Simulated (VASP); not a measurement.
# MoS2 in VASP: single point with r2SCAN+rVV10

Aim: the single point of MoS2 with r2SCAN+rVV10.

All numbers are computed with VASP 6.6.1; they aren't measurements. Logs are shortened: lines on timing, memory, paths and dates and some standing lists are left out, and cuts for length are marked.

### Step 1. Starting point

The cell holds a slab with vacuum, 3 atoms: a = 3.234 Å, b = 3.234 Å, c = 25.920 Å, α = 90.00°, β = 90.00°, γ = 120.00°.

The cell was built by a generator and needn't be a form met in nature.

### Step 2. Single point, r2SCAN+rVV10

POSCAR reads:

```
MoS2
1.0
    3.2341236235      0.0000000000      0.0000000000
   -1.6170618117      2.8008332169      0.0000000000
    0.0000000000      0.0000000000     25.9200000000
S Mo
2 1
Direct
    0.6666666667      0.3333333333      0.2858201156
    0.6666666667      0.3333333333      0.4044058199
    0.3333333333      0.6666666667      0.3451057110
```

INCAR.step1 reads:

```
SYSTEM = MoS2
ALGO = Normal ; DIPOL = 0.5 0.5 0.345
EDIFF = 1E-4 ; ENCUT = 520
GGA = PE ; IDIPOL = 3
ISMEAR = 0 ; LASPH = .TRUE.
LCHARG = .FALSE. ; LDIPOL = .TRUE.
LREAL = .FALSE. ; LWAVE = .TRUE.
NBANDS = 20 ; NELM = 100
PREC = Accurate ; SIGMA = 0.04
```

INCAR.step2 reads:

```
SYSTEM = MoS2
ALGO = Normal ; BPARAM = 11.95
CPARAM = 0.0093 ; DIPOL = 0.5 0.5 0.345
EDIFF = 1E-6 ; ENCUT = 520
IDIPOL = 3 ; ISIF = 2
ISMEAR = 0 ; ISTART = 1
IVDW_NL = 2 ; LASPH = .TRUE.
LCHARG = .FALSE. ; LDIPOL = .TRUE.
LMIXTAU = .TRUE. ; LREAL = .FALSE.
LUSE_VDW = .TRUE. ; LWAVE = .FALSE.
METAGGA = R2SCAN ; NBANDS = 20
NELM = 100 ; PREC = Accurate
SIGMA = 0.04
```

KPOINTS reads:

```
k-points
0
G
  12 12 1
  0 0 0
```

Potentials or basis: VASP PAW PBE potentials, release 64 (S, Mo_sv).

Launch:

```sh
> cat potpaw_PBE.64/S/POTCAR potpaw_PBE.64/Mo_sv/POTCAR > POTCAR
> cp INCAR.step1 INCAR
> mpirun -np 1 vasp_std > vasp.out
> cp INCAR.step2 INCAR
> mpirun -np 1 vasp_std > vasp.out
```

OUTCAR:

```text
SYSTEM = MoS2
   BPARAM = 11.95
   EDIFF = 1E-6
   ENCUT = 520
   ISIF = 2
   ISMEAR = 0
   ISTART = 1
   IVDW_NL = 2
   LASPH = .TRUE.
   LREAL = .FALSE.
   METAGGA = R2SCAN
   NELM = 100
   PREC = Accurate

 ion  position               nearest neighbor table
   1  0.667  0.333  0.286-   3 2.42   3 2.42   3 2.42
   2  0.667  0.333  0.404-   3 2.42   3 2.42   3 2.42
   3  0.333  0.667  0.345-   1 2.42   1 2.42   1 2.42   2 2.42   2 2.42   2 2.42

  LATTYP: Found a hexagonal cell.
 ALAT       =     3.2341236235
 C/A-ratio  =     8.0145359354

  Lattice vectors:

 A1 = (   3.2341236235,   0.0000000000,   0.0000000000)
 A2 = (  -1.6170618117,   2.8008332169,   0.0000000000)
 A3 = (   0.0000000000,   0.0000000000,  25.9200000000)

Analysis of symmetry for initial positions (statically):
=====================================================================
 Subroutine PRICEL returns:
 Original cell was already a primitive cell.

 Routine SETGRP: Setting up the symmetry group for a
 hexagonal supercell.

 Subroutine GETGRP returns: Found  6 space group operations
 (whereof  6 operations were pure point group operations)
 out of a pool of 24 trial point group operations.

The static configuration has the point symmetry C_3v.

Analysis of symmetry for dynamics (positions and initial velocities):
=====================================================================
 Subroutine PRICEL returns:
 Original cell was already a primitive cell.

 Routine SETGRP: Setting up the symmetry group for a
 hexagonal supercell.

 Subroutine GETGRP returns: Found  6 space group operations
 (whereof  6 operations were pure point group operations)
 out of a pool of 24 trial point group operations.

The dynamic configuration has the point symmetry C_3v.

 Subroutine INISYM returns: Found  6 space group operations
 (whereof  6 operations are pure point group operations),
 and found     1 'primitive' translations

----------------------------------------------------------------------------------------

                                     Primitive cell

  volume of cell :     234.7896

  direct lattice vectors                    reciprocal lattice vectors
     3.234123623  0.000000000  0.000000000     0.309202775  0.178518306  0.000000000
[... 85 lines left out ...]
   NSW    =      0    number of steps for IOM
   IBRION =     -1    ionic relax: 0-MD 1-quasi-New 2-CG
   NFREE  =      0    steps in history (QN), initial steepest desc. (CG)
   ISIF   =      2    stress and relaxation
   ISYM   =      2    0-nonsym 1-usesym 2-fastsym
   POTIM  = 0.5000    time-step for ionic-motion
   TEBEG  =    0.0;   TEEND  =   0.0 temperature during run
   PSTRESS=    0.0 pullay stress
   NELECT =      26.0000    total number of electrons
   NUPDOWN=      -1.0000    fix difference up-down
   EMIN   =  10.00;   EMAX   =-10.00  energy-range for DOS
   EFERMI =   0.00;   METHOD = LEGACY
   ISMEAR =     0;   SIGMA  =   0.04  broadening in eV -4-tet -1-fermi 0-gaus
   EFERMI_NEDOS =   21; number of points for ismear=-14 and -15
   IALGO  =     38    algorithm
   IMIX   =      4    mixing-type and parameters
     AMIX     =   0.40;   BMIX     =  1.00
     AMIX_MAG =   1.60;   BMIX_MAG =  1.00
  volume/ion in A,a.u.               =      78.26       528.15
  Fermi-wavevector in a.u.,A,eV,Ry     =   0.786152  1.485611  8.408869  0.618034
  Thomas-Fermi vector in A             =   1.890632
   LORBIT       =      0    0 simple, 1 ext, 2 COOP (PROOUT), +10 PAW based schemes
   METAGGA = R2SCAN    functional components
   LHFCALC =     F    Hartree Fock is set to
   AEXX    =    0.0000 exact exchange contribution
   IVDW_NL    =     2    kernel type
   BPARAM     =11.9500
   IVDW    =     0    specifies the selected vdW correction
   LEPSILON=     F    determine dielectric tensor
   LRPA    =     F    only Hartree local field effects (RPA)
 non-spin polarized calculation
 Gauss-broadening in eV      SIGMA  =   0.04
  energy-cutoff  :      520.00
  volume of cell :      234.79
 maximum number of plane-waves:      6426
   NGX = 13   NGY = 13   NGZ = 97

 dipolmoment           0.000000      0.000000      0.000001 electrons x Angstroem

 number of electron      26.0000002 magnetization

 dipolmoment           0.000000      0.000000     -0.000011 electrons x Angstroem

 Free energy of the ion-electron system (eV)
  ---------------------------------------------------
  ext. energy  EPLUGINS =         0.00000000
  ---------------------------------------------------
  free energy    TOTEN  =       -44.31798113 eV

  energy without entropy =      -44.31798113  energy(sigma->0) =      -44.31798113

 E-fermi :  -2.7486     XC(G=0):  -2.9372

 val. band max:       -3.0494562007   @ k =   0.0000   0.0000   0.0000
 cond. band min:      -1.7280660655   @ k =   0.3333   0.3333   0.0000
 fundamental gap:      1.3213901352
 Fermi energy:        -2.7485561642

 k-point     1 :       0.0000    0.0000    0.0000
  band No.  band energies     occupation
      1     -66.1163      2.00000
      2     -39.4961      2.00000
      3     -39.3457      2.00000
      4     -39.3457      2.00000
      5     -17.9193      2.00000
      6     -16.4911      2.00000
[... 426 lines left out ...]
     19       4.9068      0.00000
     20       6.9231      0.00000

------------------------ aborting loop because EDIFF is reached ----------------------------------------

 vacuum level on the upper side and lower side of the slab       (xc-potential included)        -0.007         0.104

  FORCE on cell =-STRESS in cart. coord.  units (eV):
  Direction    XX          YY          ZZ          XY          YZ          ZX
  --------------------------------------------------------------------------------------
  -------------------------------------------------------------------------------------
  Total       -1.7863598     -1.7863598     -0.0078558     -0.0000000      0.0000000      0.0000000
  in kB      -12.1899142    -12.1899142     -0.0536073     -0.0000000      0.0000000      0.0000000
  external PRESSURE =      -8.1444786 kB  Pullay stress =       0.0000000 kB

 VOLUME and BASIS-vectors are now :
 -----------------------------------------------------------------------------
  energy-cutoff  :      520.00
  volume of cell :      234.79
      direct lattice vectors                 reciprocal lattice vectors
     3.234123623  0.000000000  0.000000000     0.309202775  0.178518306  0.000000000
    -1.617061812  2.800833217  0.000000000     0.000000000  0.357036611  0.000000000
     0.000000000  0.000000000 25.920000000     0.000000000  0.000000000  0.038580247

 POSITION                                       TOTAL-FORCE (eV/Angst)
 -----------------------------------------------------------------------------------
      1.61706      0.93361      7.40846         0.000000      0.000000     -0.006223
      1.61706      0.93361     10.48220         0.000000     -0.000000      0.000331
     -0.00000      1.86722      8.94514        -0.000000     -0.000000      0.005892
 -----------------------------------------------------------------------------------
    total drift:                                0.000000     -0.000000     -0.002305

  FREE ENERGIE OF THE ION-ELECTRON SYSTEM (eV)
  ---------------------------------------------------
  free  energy   TOTEN  =       -44.3179811317 eV

  energy  without entropy=      -44.3179811317  energy(sigma->0) =      -44.31798113

 vacuum level on the upper side and lower side of the slab         2.923         3.000
```

Wall time 7.2 min (1 thread of AMD EPYC 9R45 (Zen 5), shared host); peak memory 0.77 GiB.

Results:

```
Free energy            : -44.3180 eV
Largest force          : 0.006 eV/Å
Band gap on the k mesh : 1.32 eV, indirect (least direct gap 1.60 eV)
```

Forces on the atoms (eV/Å):
```
S    0.000  0.000 -0.006
S    0.000  0.000  0.000
Mo   0.000  0.000  0.006
```

Levels at points of the mesh, in eV from the valence-band top:
| k point | band 9 | band 10 | band 11 | band 12 | band 13 | band 14 | band 15 | band 16 | band 17 | band 18 |
| --- | --- | --- | --- | --- | --- | --- | --- | --- | --- | --- |
| (0.00, 0.00, 0.00) | -3.12 | -1.98 | -1.98 | -1.90 | 0.00 | 2.61 | 2.61 | 2.91 | 2.91 | 5.77 |
| (0.50, 0.00, 0.00) | -4.40 | -3.61 | -2.05 | -1.47 | -0.82 | 1.98 | 2.51 | 3.92 | 4.29 | 6.34 |

Caveat: the PAW data sets were made with another functional, which shifts forces and pressure a little. r2SCAN opens gaps a little over a GGA but as a rule still falls short of measured ones.
